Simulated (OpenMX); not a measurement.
# TaO (P6/mmm) in OpenMX: a series of runs

One crystal, TaO, is run at these levels: PBE; tasks: band structure.

All numbers are computed with OpenMX 3.8.5; they aren't measurements. Logs are shortened: lines on timing, memory, paths and dates and some standing lists are left out, and cuts for length are marked.

## Step 1: The crystal as given

Symmetry: P6/mmm, No. 191, hexagonal system. Conventional cell: a = 3.066 Å, b = 3.066 Å, c = 3.855 Å, α = 90.00°, β = 90.00°, γ = 120.00°. Ta (site symmetry 6/mmm) has 2 O at 1.93 Å as nearest neighbours. O (site symmetry 6/mmm) has 2 Ta at 1.93 Å as nearest neighbours.

The cell was built by a generator and needn't be a form met in nature.

## Step 2: Band structure, PBE, non-collinear spin, zero start

TaO.dat

```
System.CurrrentDirectory             ./
System.Name                          TaO
DATA.PATH                            ./DFT_DATA13
level.of.stdout                      1
level.of.fileout                     1
Species.Number                       2
<Definition.of.Atomic.Species
  Ta  Ta7.0-s3p2d2f1         Ta_PBE13
  O   O6.0-s2p2d1            O_PBE13
Definition.of.Atomic.Species>

Atoms.Number                         2
Atoms.SpeciesAndCoordinates.Unit     FRAC
<Atoms.SpeciesAndCoordinates
    1  Ta    0.0000000000    0.0000000000    0.5000000000   6.500  6.500     0.00    0.00    0.00    0.00  0  off
    2  O     0.0000000000    0.0000000000    0.0000000000   3.000  3.000     0.00    0.00    0.00    0.00  0  off
Atoms.SpeciesAndCoordinates>

Atoms.UnitVectors.Unit               Ang
<Atoms.UnitVectors
     3.0661100000    0.0000000000    0.0000000000
    -1.5330600000    2.6553300000    0.0000000000
     0.0000000000    0.0000000000    3.8550200000
Atoms.UnitVectors>

scf.XcType                           GGA-PBE
scf.SpinPolarization                 nc
scf.ElectronicTemperature            580.226
scf.energycutoff                     400.0
scf.maxIter                          100
scf.EigenvalueSolver                 band
scf.Kgrid                            7 7 5
scf.Mixing.Type                      rmm-diisk
scf.Init.Mixing.Weight               0.05
scf.Min.Mixing.Weight                0.001
scf.Max.Mixing.Weight                0.3
scf.Mixing.History                   25
scf.Mixing.StartPulay                8
scf.criterion                        1.0e-7
MD.Type                              nomd
Band.dispersion                      on
Band.Nkpath                          9
<Band.kpath
   11   0.000000  0.000000  0.000000    0.500000  0.000000  0.000000  G M
    6   0.500000  0.000000  0.000000    0.333333  0.333333  0.000000  M K
   12   0.333333  0.333333  0.000000    0.000000  0.000000  0.000000  K G
    7   0.000000  0.000000  0.000000    0.000000  0.000000  0.500000  G A
   11   0.000000  0.000000  0.500000    0.500000  0.000000  0.500000  A L
    6   0.500000  0.000000  0.500000    0.333333  0.333333  0.500000  L H
   12   0.333333  0.333333  0.500000    0.000000  0.000000  0.500000  H A
    7   0.500000  0.000000  0.500000    0.500000  0.000000  0.000000  L M
    7   0.333333  0.333333  0.000000    0.333333  0.333333  0.500000  K H
Band.kpath>
```

Potentials or basis: OpenMX 2013 PBE set, Ta7.0-s3p2d2f1, O6.0-s2p2d1, grid cutoff 400 Ry.

Started as:

```sh
openmx TaO.dat -nt 1 > TaO.std
```

TaO.out:

```text
Required cutoff energy (Ryd) for 3D-grids = 400.0000
      Used cutoff energy (Ryd) for 3D-grids = 401.3894, 401.3886, 376.5944
  Num. of grids of a-, b-, and c-axes = 32, 32, 45

  Num.Grid1.    32
  Num.Grid2.    32
  Num.Grid3.    45

  Cell_Volume =    211.801668301673 (Bohr^3)
  GridVol     =      0.004596390371 (Bohr^3)
  Cell vectors (bohr) of the grid cell (gtv)
    gtv_a =  0.181065867214,  0.000000000000,  0.000000000000
    gtv_b = -0.090533228877,  0.156807690914,  0.000000000000
    gtv_c =  0.000000000000,  0.000000000000,  0.161887366233
    |gtv_a| =  0.181065867214
    |gtv_b| =  0.181066058279
    |gtv_c| =  0.161887366233

***********************************************************

***********************************************************
                  SCF history at MD= 1
***********************************************************

   SCF=   1  NormRD=  1.000000000000  Uele= -19.542278464587
   SCF=   2  NormRD=  2.949342707602  Uele= -19.492267251754
   SCF=   3  NormRD=  2.906854376869  Uele= -19.488304709442
   SCF=   4  NormRD=  1.457745866296  Uele= -19.360124844946
   SCF=   5  NormRD=  0.767823770394  Uele= -19.303339813761
   SCF=   6  NormRD=  0.563641115299  Uele= -19.304331062305
   SCF=   7  NormRD=  0.391411741908  Uele= -19.315553665151
   SCF=   8  NormRD=  0.158293663036  Uele= -19.320575604270
   SCF=   9  NormRD=  0.006364266525  Uele= -19.323315524092
   SCF=  10  NormRD=  0.007638729693  Uele= -19.319076259633
   SCF=  11  NormRD=  0.000383920084  Uele= -19.319660240864
   SCF=  12  NormRD=  0.000083234919  Uele= -19.319599797420
   SCF=  13  NormRD=  0.000010047658  Uele= -19.319601867146
   SCF=  14  NormRD=  0.000001976432  Uele= -19.319598544952
   SCF=  15  NormRD=  0.000000357025  Uele= -19.319598922865
   SCF=  16  NormRD=  0.000000035760  Uele= -19.319599034599
   SCF=  17  NormRD=  0.000000001109  Uele= -19.319599040122

***********************************************************
        Total energy (Hartree) at MD = 1
***********************************************************

  Uele.        -19.319599040122

  Ukin.         29.331375355113
  UH0.       -1028.742709397579
  UH1.           0.030532500781
  Una.         -40.234997274478
  Unl.           6.339441586866
  Uxc0.        -11.394707500143
  Uxc1.        -11.394707500143
  Ucore.       970.894825894314
  Uhub.          0.000000000000
  Ucs.           0.000000000000
  Uzs.           0.000000000000
  Uzo.           0.000000000000
  Uef.           0.000000000000
  UvdW           0.000000000000
  Utot.        -85.170946335269

  Note:
[... 19 lines left out ...]
  (see also PRB 72, 045121(2005) for the energy contributions)

  Chemical potential (Hartree)      -0.210189955212

***********************************************************
           Eigenvalues (Hartree) of SCF KS-eq.
***********************************************************

   Chemical Potential (Hatree) =  -0.21018995521194
   Number of States            =  19.00000000000010
   Eigenvalues

   kloop=0
   k1=  -0.42857 k2=  -0.42857 k3=  -0.40000

    1   -2.70466731356491
    2   -2.70466731356490
    3   -1.52092436493382
    4   -1.52092436493382
    5   -1.51271654125508
[... 167 lines left out ...]
   sum over m+mul  1.400079227  1.400079227   2.800158454   0.000000000
  px          0    0.997534095  0.997534095   1.995068191   0.000000000    90.0000    0.0000
  py          0    0.997533088  0.997533088   1.995066176   0.000000000    90.0000    0.0000
  pz          0    0.996040394  0.996040394   1.992080787   0.000000000    90.0000    0.0000
   sum over m      2.991107577  2.991107577   5.982215155   0.000000000
  px          1    0.107406100  0.107406100   0.214812201   0.000000000    90.0000    0.0000
  py          1    0.107446800  0.107446800   0.214893600   0.000000000    90.0000    0.0000
  pz          1    0.085596335  0.085596335   0.171192671   0.000000000    90.0000    0.0000
   sum over m      0.300449236  0.300449236   0.600898472   0.000000000
   sum over m+mul  3.291556813  3.291556813   6.583113627   0.000000000
  d3z^2-r^2   0    0.352566554  0.352566554   0.705133108   0.000000000    90.0000    0.0000
  dx^2-y^2    0    0.385506479  0.385506479   0.771012958   0.000000000    90.0000    0.0000
  dxy         0    0.388202955  0.388202955   0.776405910   0.000000000    90.0000    0.0000
  dxz         0    0.224067567  0.224067567   0.448135134   0.000000000    90.0000    0.0000
  dyz         0    0.224085112  0.224085112   0.448170224   0.000000000    90.0000    0.0000
   sum over m      1.574428667  1.574428667   3.148857334   0.000000000
  d3z^2-r^2   1   -0.009991998 -0.009991998  -0.019983997   0.000000000    90.0000    0.0000
  dx^2-y^2    1   -0.023222301 -0.023222301  -0.046444602   0.000000000    90.0000    0.0000
  dxy         1   -0.023224748 -0.023224748  -0.046449497   0.000000000    90.0000    0.0000
  dxz         1   -0.010908857 -0.010908857  -0.021817715   0.000000000    90.0000    0.0000
  dyz         1   -0.010856389 -0.010856389  -0.021712778   0.000000000    90.0000    0.0000
   sum over m     -0.078204294 -0.078204294  -0.156408588   0.000000000
   sum over m+mul  1.496224373  1.496224373   2.992448746   0.000000000
  f5z^2-3r^2  0    0.027903058  0.027903058   0.055806116   0.000000000    90.0000    0.0000
  f5xz^2-xr^2 0    0.042732451  0.042732451   0.085464902   0.000000000    90.0000    0.0000
  f5yz^2-yr^2 0    0.042787749  0.042787749   0.085575498   0.000000000    90.0000    0.0000
  fzx^2-zy^2  0    0.005601695  0.005601695   0.011203390   0.000000000    90.0000    0.0000
  fxyz        0    0.005614626  0.005614626   0.011229251   0.000000000    90.0000    0.0000
  fx^3-3*xy^2 0    0.004613690  0.004613690   0.009227381   0.000000000    90.0000    0.0000
  f3yx^2-y^3  0    0.023876522  0.023876522   0.047753044   0.000000000    90.0000    0.0000
   sum over m      0.153129791  0.153129791   0.306259582   0.000000000
   sum over m+mul  0.153129791  0.153129791   0.306259582   0.000000000

    2    O          Up spin      Down spin     Sum           Diff           Angles(Deg)
            multiple
  s           0    0.860449591  0.860449591   1.720899183   0.000000000    90.0000    0.0000
   sum over m      0.860449591  0.860449591   1.720899183   0.000000000
  s           1   -0.001878275 -0.001878275  -0.003756550   0.000000000    90.0000    0.0000
   sum over m     -0.001878275 -0.001878275  -0.003756550   0.000000000
   sum over m+mul  0.858571316  0.858571316   1.717142633   0.000000000
  px          0    0.767384236  0.767384236   1.534768472   0.000000000    90.0000    0.0000
  py          0    0.767243438  0.767243438   1.534486877   0.000000000    90.0000    0.0000
  pz          0    0.778708440  0.778708440   1.557416880   0.000000000    90.0000    0.0000
   sum over m      2.313336115  2.313336115   4.626672229   0.000000000
  px          1   -0.004585651 -0.004585651  -0.009171302   0.000000000    90.0000    0.0000
  py          1   -0.004568433 -0.004568433  -0.009136866   0.000000000    90.0000    0.0000
  pz          1   -0.006202431 -0.006202431  -0.012404861   0.000000000    90.0000    0.0000
   sum over m     -0.015356515 -0.015356515  -0.030713030   0.000000000
   sum over m+mul  2.297979600  2.297979600   4.595959199   0.000000000
  d3z^2-r^2   0    0.003946164  0.003946164   0.007892329   0.000000000    90.0000    0.0000
  dx^2-y^2    0   -0.000622785 -0.000622785  -0.001245570   0.000000000    90.0000    0.0000
  dxy         0   -0.000623582 -0.000623582  -0.001247164   0.000000000    90.0000    0.0000
  dxz         0   -0.000119940 -0.000119940  -0.000239881   0.000000000    90.0000    0.0000
  dyz         0   -0.000120977 -0.000120977  -0.000241955   0.000000000    90.0000    0.0000
   sum over m      0.002458880  0.002458880   0.004917759   0.000000000
   sum over m+mul  0.002458880  0.002458880   0.004917759   0.000000000

***********************************************************
                     Orbital moments
***********************************************************

   Total Orbital Moment (muB)   0.000000000   Angles  (Deg) 18.042809032   0.000000000

          Orbital moment (muB)   theta (Deg)  phi (Deg)
    1   Ta   0.00000            14.79114    0.00000
    2    O   0.00000            90.00000    0.00000

  Decomposed Orbital Moments

    1   Ta         Orbital Moment(muB)    Angles (Deg)
            multiple
  s           0    0.000000000           90.0000    0.0000
   sum over m      0.000000000           90.0000    0.0000
  s           1    0.000000000           90.0000    0.0000
   sum over m      0.000000000           90.0000    0.0000
  s           2    0.000000000           90.0000    0.0000
   sum over m      0.000000000           90.0000    0.0000
  px          0    0.000000000           90.0000    0.0000
  py          0    0.000000000           90.0000    0.0000
  pz          0    0.000000000           90.0000    0.0000
   sum over m      0.000000000           90.0000    0.0000
  px          1    0.000000000           90.0000    0.0000
  py          1    0.000000000           90.0000    0.0000
  pz          1    0.000000000           90.0000    0.0000
   sum over m      0.000000000           90.0000    0.0000
  d3z^2-r^2   0    0.000000000           90.0000    0.0000
  dx^2-y^2    0    0.000000000           90.0000    0.0000
  dxy         0    0.000000000           90.0000    0.0000
  dxz         0    0.000000000           90.0000    0.0000
  dyz         0    0.000000000           90.0000    0.0000
   sum over m      0.000000000           19.0835    0.0000
  d3z^2-r^2   1    0.000000000           90.0000    0.0000
  dx^2-y^2    1    0.000000000           90.0000    0.0000
  dxy         1    0.000000000           90.0000    0.0000
  dxz         1    0.000000000           90.0000    0.0000
  dyz         1    0.000000000           90.0000    0.0000
   sum over m      0.000000000           90.0000    0.0000
  f5z^2-3r^2  0    0.000000000           90.0000    0.0000
  f5xz^2-xr^2 0    0.000000000           90.0000    0.0000
  f5yz^2-yr^2 0    0.000000000           90.0000    0.0000
  fzx^2-zy^2  0    0.000000000           90.0000    0.0000
  fxyz        0    0.000000000           90.0000    0.0000
  fx^3-3*xy^2 0    0.000000000           90.0000    0.0000
  f3yx^2-y^3  0    0.000000000           90.0000    0.0000
   sum over m      0.000000000           90.0000    0.0000

    2    O         Orbital Moment(muB)    Angles (Deg)
            multiple
  s           0    0.000000000           90.0000    0.0000
   sum over m      0.000000000           90.0000    0.0000
  s           1    0.000000000           90.0000    0.0000
   sum over m      0.000000000           90.0000    0.0000
  px          0    0.000000000           90.0000    0.0000
  py          0    0.000000000           90.0000    0.0000
  pz          0    0.000000000           90.0000    0.0000
   sum over m      0.000000000           90.0000    0.0000
  px          1    0.000000000           90.0000    0.0000
  py          1    0.000000000           90.0000    0.0000
  pz          1    0.000000000           90.0000    0.0000
   sum over m      0.000000000           90.0000    0.0000
  d3z^2-r^2   0    0.000000000           90.0000    0.0000
  dx^2-y^2    0    0.000000000           90.0000    0.0000
  dxy         0    0.000000000           90.0000    0.0000
  dxz         0    0.000000000           90.0000    0.0000
  dyz         0    0.000000000           90.0000    0.0000
   sum over m      0.000000000           90.0000    0.0000

***********************************************************
       xyz-coordinates (Ang) and forces (Hartree/Bohr)
***********************************************************

<coordinates.forces
  2
    1    Ta     0.00000   0.00000   1.92751   0.000000000591 -0.000000000000 -0.000000000000
    2     O     0.00000   0.00000   0.00000  -0.000000000591  0.000000000000  0.000000000000
coordinates.forces>

***********************************************************
       Fractional coordinates of the final structure
***********************************************************

     1     Ta     0.00000000000000   0.00000000000000   0.50000000000000
     2      O     0.00000000000000   0.00000000000000   0.00000000000000
```

It took 5.4 min on 1 thread of Arm Neoverse N1, shared host; peak memory 0.83 GiB.

Results:

```
Free energy             : -2317.6443 eV
Band gap along the path : none (metal or under the smearing width)
Net moment              : 0.00 μB per cell
Mulliken charges        : Ta +0.32; O -0.32 e
```

Levels at the corners of the path, in eV from the Fermi level:
```
point  band 14  band 15  band 16  band 17  band 18  band 19  band 20  band 21  band 22  band 23
    Γ    -3.67    -2.38    -2.38    -2.37    -2.37     0.69     0.69     0.72     0.72     3.19
    M    -3.26    -2.88    -2.88    -2.78    -2.78    -0.54    -0.54     2.40     2.40     3.78
    K    -4.17    -3.23    -3.23     0.22     0.22     0.24     0.24     0.45     0.45     0.46
    Γ    -3.67    -2.38    -2.38    -2.37    -2.37     0.69     0.69     0.72     0.72     3.19
    A    -4.81    -3.29    -3.29    -3.29    -3.29     0.78     0.78     0.81     0.81     4.53
    L    -6.06    -3.82    -3.82    -2.67    -2.67     2.62     2.62     3.40     3.40     5.10
    H    -5.26    -5.26    -5.26    -0.26    -0.26    -0.24    -0.24     3.90     3.90     3.90
  A|L    -4.81    -3.29    -3.29    -3.29    -3.29     0.78     0.78     0.81     0.81     4.53
  M|K    -3.26    -2.88    -2.88    -2.78    -2.78    -0.54    -0.54     2.40     2.40     3.78
    H    -5.26    -5.26    -5.26    -0.26    -0.26    -0.24    -0.24     3.90     3.90     3.90
```

Caveat: Mulliken charges move with the basis; spin-orbit coupling is left out, which moves the levels of the heavy elements; the basis of atomic orbitals isn't converged, which shifts pressures, moduli and gaps.

(Continued in part 2 of 2.)
